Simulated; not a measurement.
## MnPt: which magnetic state is lowest?

Method: DFT PBE, scalar-relativistic, plane waves, PAW.

```
Mn Pt
1.0
     1.79794    1.79794    3.82029
     1.79794    3.82029    1.79794
     3.82029    1.79794    1.79794
Mn Pt
1 1
Direct
  0.00000 0.00000 0.00000
  0.50000 0.50000 0.50000
```

| Quantity | Value |
| --- | --- |
| plane-wave cutoff | 420 eV |
| Γ-centred k-mesh | 18×18×18 |
| occupation rule | Gaussian smearing, 0.1 eV |
| list of starting moments (μB, in atom order) | 4 0 |
| check for lower electronic states after the SCF | off |

All runs keep this geometry, which isn't relaxed for the lowest state (largest force there 0.000 eV/Å, pressure -2.8 GPa) and needn't be a stable compound; relaxing each order would shift the differences by some 200 meV/atom, going by the pressures and a bulk modulus of about 150 GPa. A propagation vector, in units of the reciprocal vectors, doubles the cell, which takes an equally dense mesh. The large starts are 5 0 μB. The small starts are 0.5 0 μB. Spin–orbit coupling is left out, which for heavy magnetic ions can matter as much as these differences. Site moments are spin moments in atom-centred spheres that scale with the neighbour distance. The states are those that the runs reached from these starts; a lower one can exist.

| start | ends | energy above lowest (meV/atom) | site moments (μB) | gap on mesh (eV) | P (GPa) |
| --- | --- | --- | --- | --- | --- |
| no spin | non-magnetic | 531 | none over 0.05 | metal | -23.3 |
| ferromagnetic | ferromagnetic | 108 | Mn +3.67, Pt +0.32 | metal | 0.0 |
| large parallel starting moments | ferromagnetic | 108 | Mn +3.67, Pt +0.32 | metal | 0.0 |
| antiferromagnetic, doubled cell, propagation vector (0, 0, 1/2) | antiferromagnetic | 0.00 | Mn +3.65, Mn -3.65 | metal | -2.8 |
| antiferromagnetic, doubled cell, propagation vector (0, 1/2, 1/2) | antiferromagnetic | 21.8 | Mn +3.65, Pt -0.08, Mn -3.65, Pt +0.08 | metal | -2.5 |
| antiferromagnetic, doubled cell, propagation vector (1/2, 1/2, 1/2) | antiferromagnetic | 65.6 | Mn +3.67, Mn -3.67 | metal | -1.1 |
| small parallel starting moments | ferromagnetic | 108 | Mn +3.67, Pt +0.32 | metal | 0.0 |

Cost: 7 runs of about 4.2 core-minutes in all, on AMD EPYC 9R45 (Zen 5) (shared hosts).